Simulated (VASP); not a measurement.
# Lu: relaxation of the cell

Lu, P6_3/mmc (no. 194), 2 atoms in the cell. LDA; PAW potentials Lu (PBE set).

The cell is changed on purpose: volume scaled by 1.06.

What the run is for: cell; Relaxation passes: 3.

## Input

INCAR.step1:
```
SYSTEM = Lu
GGA = CA ; ISMEAR = -1
SIGMA = 0.02 ; LWAVE = .False.
LCHARG = .False. ; NSW = 80
PREC = Accurate ; LASPH = .True.
LREAL = .False. ; ALGO = Normal
EDIFF = 1E-7 ; NELM = 120
GGA_COMPAT = .False. ; IBRION = 2
ISIF = 3 ; EDIFFG = -0.002
NELMIN = 4 ; ENCUT = 680
KPAR = 8 ; POTIM = 0.5
```

INCAR.step4, as INCAR.step1 but for:
```
- NSW = 80
- IBRION = 2
- ISIF = 3
- EDIFFG = -0.002
- NELMIN = 4
- POTIM = 0.5
+ ISIF = 2
```

KPOINTS:
```
Automatic mesh
0
Gamma
  12 12 7
  0 0 0
```

POSCAR.step1:
```
Lu
1.0
    3.5718056782      0.0000000000      0.0000000000
   -1.7859028391      3.0932744547      0.0000000000
    0.0000000000      0.0000000000      5.6597688160
Lu
2
Direct
    0.6666666667      0.3333333333      0.7500000000
    0.3333333333      0.6666666667      0.2500000000
```

Commands (each step's output is kept before the next begins):
```
cat potpaw_PBE.64/Lu/POTCAR > POTCAR
cp INCAR.step1 INCAR
cp POSCAR.step1 POSCAR
mpirun -np 8 vasp_std > vasp.out
cp CONTCAR POSCAR
mpirun -np 8 vasp_std > vasp.out
cp CONTCAR POSCAR
mpirun -np 8 vasp_std > vasp.out
cp CONTCAR POSCAR
cp INCAR.step4 INCAR
mpirun -np 8 vasp_std > vasp.out
```

## Result

- Volume (A^3): 52.400
- Pressure left (GPa): -0.06
- Ionic steps: 33
- SCF steps in all: 276

Ionic steps (each pass sets up its plane waves anew for its first cell):

| Pass | Step | Energy (eV) | Volume (A^3/atom) | Pressure (GPa) | SCF steps |
|---|---|---|---|---|---|
| 1 | 1 | -10.12107 | 31.2662 | -7.22 | 13 |
| 1 | 2 | -10.37233 | 25.3109 | 2.03 | 19 |
| 1 | 3 | -10.38303 | 26.1756 | 0.11 | 11 |
| 1 | 4 | -10.38296 | 26.2716 | -0.13 | 9 |
| 1 | 5 | -10.38324 | 26.2779 | -0.22 | 8 |
| 1 | 6 | -10.38331 | 26.2816 | -0.11 | 7 |
| 1 | 7 | -10.38331 | 26.2827 | -0.12 | 6 |
| 1 | 8 | -10.38337 | 26.1962 | 0.00 | 9 |
| 1 | 9 | -10.38337 | 26.1978 | 0.03 | 6 |
| 1 | 10 | -10.38337 | 26.2144 | 0.01 | 8 |
| 2 | 24 | -10.38329 | 26.2078 | -0.02 | 6 |
| 2 | 25 | -10.38329 | 26.2054 | 0.00 | 6 |
| 2 | 26 | -10.38329 | 26.2064 | 0.04 | 4 |
| 2 | 27 | -10.38329 | 26.2074 | 0.03 | 4 |
| 2 | 28 | -10.38329 | 26.2076 | 0.01 | 4 |
| 3 | 29 | -10.38329 | 26.2076 | -0.12 | 13 |
| 3 | 30 | -10.38320 | 26.1309 | 0.13 | 9 |
| 3 | 31 | -10.38326 | 26.1702 | 0.10 | 9 |
| 3 | 32 | -10.38328 | 26.1873 | 0.05 | 8 |
| 3 | 33 | -10.38328 | 26.1999 | -0.01 | 8 |

The volume after each pass is 26.2171, 26.2076, 26.1999 A^3/atom.

VASP 6.6.1 took 351 s on 8 cores (AMD EPYC 9R45 (Zen 5)), a shared host.
